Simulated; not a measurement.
Structure: a 4-atom cell of SnGeO₂ built on the litharge structure (relaxed group P4mm), at its r2SCAN+rVV10 minimum. It is tetragonal, P4mm (No. 99); a = 3.672 Å, c = 4.557 Å in the conventional setting, 15.36 Å³ an atom. Around Sn lie 4 O at 2.20 Å; around Ge lie 4 O at 2.08 Å; around O lie 2 Ge at 2.08 Å and 2 Sn at 2.20 Å.

```
Sn Ge O
1.0
     3.67202    0.00000    0.00000
     0.00000    3.67202    0.00000
     0.00000    0.00000    4.55715
Sn Ge O
1 1 2
Direct
  0.00000 0.00000 0.25188
  0.50000 0.50000 0.77377
  0.50000 0.00000 0.98718
  0.00000 0.50000 0.98718
```

The questions ask for values computed with an electronic-structure code on this geometry. No magnetic order. The prototype was imposed, so other structures may be more stable.

Given (8×8×6 mesh): With r2SCAN the valence top lies at M–Γ (0.75 of the way from M) and the conduction bottom at M, 0.74 eV higher; the smallest vertical gap, at M, is 2.16 eV.

Q: How does the gap change from r2SCAN to PBE+SOC (8×8×6)?

A: PBE+SOC gives an indirect gap of 0.49 eV, from M–Γ (0.73 of the way from M) to M; the least direct gap is 1.78 eV at M. Spin-orbit coupling itself accounts for -0.07 eV. The gap differs by -0.25 eV from r2SCAN's.

Q: How does the gap change from r2SCAN to HSE06 (6×6×4)?

A: HSE06 gives an indirect gap of 1.06 eV, from M–Γ (0.73 of the way from M) to M; the least direct gap is 2.52 eV at M. The gap differs by +0.32 eV from r2SCAN's.

Q: Estimate the gap with PBE0 on 6×6×4.

A: With PBE0 the valence top lies at M–Γ (0.73 of the way from M) and the conduction bottom at M, 1.72 eV higher; the smallest vertical gap, at M, is 3.17 eV. The gap differs by +0.98 eV from r2SCAN's.

Q: What does G0W0@PBE with 183 empty bands, a screening cutoff of 120 eV and a 4×4×4 mesh give?

A: 0.85 eV (the shift on the mesh added to PBE's least gap). The quasiparticle gap on this mesh is 1.09 eV (Γ to M), against 0.79 eV from PBE: +0.30 eV. Renormalisation factors Z lie between 0.71 and 0.79. The G0W0 figures hold for the stated bands, cutoff and mesh and aren't extrapolated.

Q: What are ε∞ and the Born charges with r2SCAN?

A: The clamped-ion dielectric constant comes out as 7.78 along x and y, 6.32 along z. Born charges, averaged over directions: Sn +3.11, Ge +3.15, O -3.13 e.

Q: What do these levels agree on?

A: Set against the finite-basis gap of 0.85 eV from G0W0@PBE (183 empty bands, 120 eV, 4×4×4), the closest functional is r2SCAN, which differs by -0.11 eV. The others: HSE06 +0.21, PBE -0.30, PBE0 +0.87 eV. The yardstick's own error is a tenth of an eV or more. r2SCAN covers 37 % of the step from PBE to HSE06. Spin-orbit coupling moves the least or the direct gap by up to 0.07 eV, so it is at the margin where a tenth of an eV counts. Among these functionals the gap stays indirect.

Only the levels marked +SOC include spin-orbit coupling.

Where an edge lies off the special points, it is a point of the mesh or the k point where a search put PBE's edge or least direct gap, reused for the other functionals, whose own edges may lie a little apart; PBE's own value is read along its path and can be a few hundredths of an eV high.

The meshes of the hybrids are coarse, so their gaps aren't converged to the digits shown.

Time and hardware: 9 timed runs behind this (inputs of 4 atoms) took 5 to 72 s of wall time each (median 20 s), on 2 threads of AMD EPYC 7R13 (Zen 3), plus one NVIDIA H100 GPU for 4 of the runs. For example: PBE band structure, 5 s on 2 threads; r2SCAN single point, 8 s on 2 threads; r2SCAN+rVV10 relaxation, 39 s on 2 threads; HSE06 single point, 57 s on one NVIDIA H100 GPU, with 2 threads; PBE0 single point, 63 s on one NVIDIA H100 GPU, with 2 threads. Launch command of the longest: `dft run input.yaml --threads 2 --pin off --max-ram 20275MiB --backend cpu --events-out ev --progress --plain --runs-dir out`. This isn't a like-for-like benchmark. The hosts were shared, and the program was a development build.
